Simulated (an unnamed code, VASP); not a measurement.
**Two plane-wave programs on TiB**

```
CELL_PARAMETERS angstrom
1.62208 -4.19205 0.00000
1.62208 4.19205 0.00000
0.00000 0.00000 3.02147
ATOMIC_POSITIONS crystal
Ti 0.85564 0.14436 0.75000
Ti 0.14436 0.85564 0.25000
B 0.55875 0.44125 0.75000
B 0.44125 0.55875 0.25000
```

Alike in both runs: functional PBE; dispersion D3(BJ); k mesh 14 × 14 × 14; occupations gaussian, width 0.1 eV; no spin polarisation.

The unnamed code relaxed the structure, and its values are those at the end. VASP's run is a single point on that final structure, the one shown.

```csv
,VASP,unnamed code
version,VASP 6.6.1,unnamed code
potentials or method,"VASP PAW PBE potentials, release 64 (Ti_sv, B)","scalar-relativistic, plane waves, PAW"
plane-wave cutoff (eV),520,420
valence electrons in the cell,30,30
```

```csv
,VASP,unnamed code,unnamed code less VASP
gap on the k mesh at the Fermi level (eV),none,none,-
pressure (GPa),0.0,0.0,0.00
rms of the force components (eV/Å),0.006,0.000,-0.0062
```

A gap of «none» marks a metal or a gap that the smearing closes. With one functional, cell and mesh, what is left measures potentials, basis and numerics.

Caveats: pairwise dispersion overbinds metals, which lowers pressure and volume.

Run times:

- unnamed code: 155 s of wall time on 1 thread of an Arm Neoverse V1, started by `dft run input.yaml --threads 1 --pin off --max-ram 2560MiB --backend cpu --events-out ev --progress --plain --runs-dir out`.

Each run was timed once on a host shared with other jobs, which can slow it. The unnamed code's time covers its whole relaxation, of 7 steps. The unnamed code was a development build.
